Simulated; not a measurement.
input.yaml

```yaml
crystal:
  lattice:
    - [0.0, 2.799396448, 2.799396448]
    - [2.799396448, 0.0, 2.799396448]
    - [2.799396448, 2.799396448, 0.0]
  atoms:
    - { symbol: Nb, position: [0.125, 0.125, 0.125] }
    - { symbol: Nb, position: [0.875, 0.875, 0.875] }
hamiltonian:
  xc: lda
  pseudopotentials:
    kind: paw
    paw:
      Nb: "pseudopotentials/Nb.paw"
basis:
  ecutwfc: 420
  fft_grid_basis: typed
kpoints:
  mp_grid: { grid: [11, 11, 11], shift: [0, 0, 0] }
magnetization:
  spin_polarized: false
scf:
  occupations: { method: fermi_dirac, width: 0.1 }
  lower_state_search: "off"
output:
  stress: true
```

Terminal output

```
Warning: the record states the generating functional pbe (its physics header spells it `PBE`), which answers neither for hamiltonian.xc's functional nor for the lda family's — results may be inconsistent (PPs are generated against a specific XC)
Engine: dft, aarch64-unknown-linux-gnu
Pseudopotentials: kind: paw
Pseudopotential: Nb, paw, valence charge 13, recommended cutoff 420 eV (normal) 
Functional definition: SPW92
  exchange = slater_x
  correlation = pw_c
Crystal: 2 atoms, lattice volume = 43.876 Å³
Basis set: ecut = 420 eV, 869 PW (Γ)
Bands: 17, of which v1, the nominal top of the filled ones, is band 13 counted from 1 (12 counted from 0)
Symmetry: 48 space group operations
Space group: Fd-3m (ITA 227), of the structure as read, at distance tolerance 3.5e-5 Å
k-points: 56 of 1331
Non-local potential: Nb, projectors of the file, l = 0: 3, l = 1: 2, l = 2: 2, l = 3: 1
PAW form: soft (Blöchl's): semilocal exchange-correlation on the pseudo side does not see the compensation charge
PAW frozen core: Nb, regenerated for the run's functional, and the local potential with it (the file was generated under x = pbe(κ = 0.804, μ = 0.2195149727645171), c = pbe(β = 0.06672455060314922))
PAW one-centre angular grid: Nb, 590 points (default); XC on 64 Gauss nodes
Initial density: superposition of atomic densities (neutral atoms: chi_scale 0, normalization atom), corrected by the library's trained network
Initial wavefunctions: pseudopotential atomic-orbital guess
Functional: x = slater, c = lda
SCF iter   1: F=—  HF=-8879.929447 eV  |F-HF|=—  |Δ(HF+E_count)|=         —  Δρ=8.74e-3  dr2=9.18e-3  ethr=1.77e-3  ⟨swp⟩=5.1  Hψ=4799  notcnv=0
SCF iter   2: F=—  HF=-8879.928811 eV  |F-HF|=—  |Δ(HF+E_count)|=   6.36e-4  Δρ=4.73e-3  dr2=2.77e-3  ethr=3.53e-5  ⟨swp⟩=1.0  Hψ=1402  notcnv=0
SCF iter   3: F=—  HF=-8879.928927 eV  |F-HF|=—  |Δ(HF+E_count)|=   1.16e-4  Δρ=4.23e-4  dr2=8.88e-5  ethr=1.06e-5  ⟨swp⟩=2.0  Hψ=1238  notcnv=0
SCF iter   4: F=—  HF=-8879.928923 eV  |F-HF|=—  |Δ(HF+E_count)|=   4.29e-6  Δρ=8.50e-5  dr2=5.84e-6  ethr=3.42e-7  ⟨swp⟩=1.8  Hψ=1106  notcnv=0
SCF iter   5: F=—  HF=-8879.928922 eV  |F-HF|=—  |Δ(HF+E_count)|=   9.91e-7  Δρ=1.87e-5  dr2=1.33e-7  ethr=2.25e-8  ⟨swp⟩=2.0  Hψ=1178  notcnv=0
SCF iter   6: F=-8879.928922 eV  HF=-8879.928922 eV  |F-HF|=3.50e-9  |Δ(HF+E_count)|=   3.49e-8  Δρ=3.49e-6  dr2=3.62e-9  ethr=3.85e-10  ⟨swp⟩=4.0  Hψ=2963  notcnv=0
SCF 1 converged in 6 iterations: F = -8879.928922 eV  dr2 = 3.62e-9
SCF converged after 6 iterations
Free energy (F): -8879.928922 eV
Harris-Foulkes:  -8879.928922 eV  (|F-HF|=3.50e-9)
Internal energy: -8879.835329 eV  (E = F + TS)
E sigma→0 (E₀):  -8879.882125 eV
Entropy (-TS):   -0.093593 eV (-46.796 meV/atom)
Fermi energy:    13.660909 eV
--- Per-component energies (eV) ---
  E_band       = -240.411663
  E_kinetic    = 800.585932
  E_local      = -1985.763536  (includes V_loc(G=0)·N_el)
  E_nonlocal   = 260.143819
  E_hartree    = 668.393458
  E_xc         = -348.539037
  E_vxc        = -424.952614  (∫ρ·V_xc dr)
  E_paw        = -5934.111779  (= ΣΔE_a)
  E_vpaw       = -227.212339  (= ΣTr[D̂ρ^β])
  E_aug_tail   = 0.000013  (compensation charges beyond the density's cutoff)
  E_ewald      = -2341.395586
  E_core_change = 0.851389  (= ΣΔE_core)
  E_smearing   = -0.093593  (= −TS)
  E_closure    = 0.000000  (closes the sum)
  Σ components = -8879.928922   (vs F -8879.928922, Δ=0.00e0)
--- Stress (GPa, compression-positive) ---
        8.113137      -0.000000       0.000000
        0.000000       8.113137      -0.000000
       -0.000000       0.000000       8.113137
  P = ⅓ Tr σ = 8.1131 GPa (81.131 kbar)
```

Time and hardware: the run behind this (2 atoms in its input) took 1.6 s of wall time on 2 threads of Arm Neoverse V1. The host was shared, so the time is rough. The program was a development build.
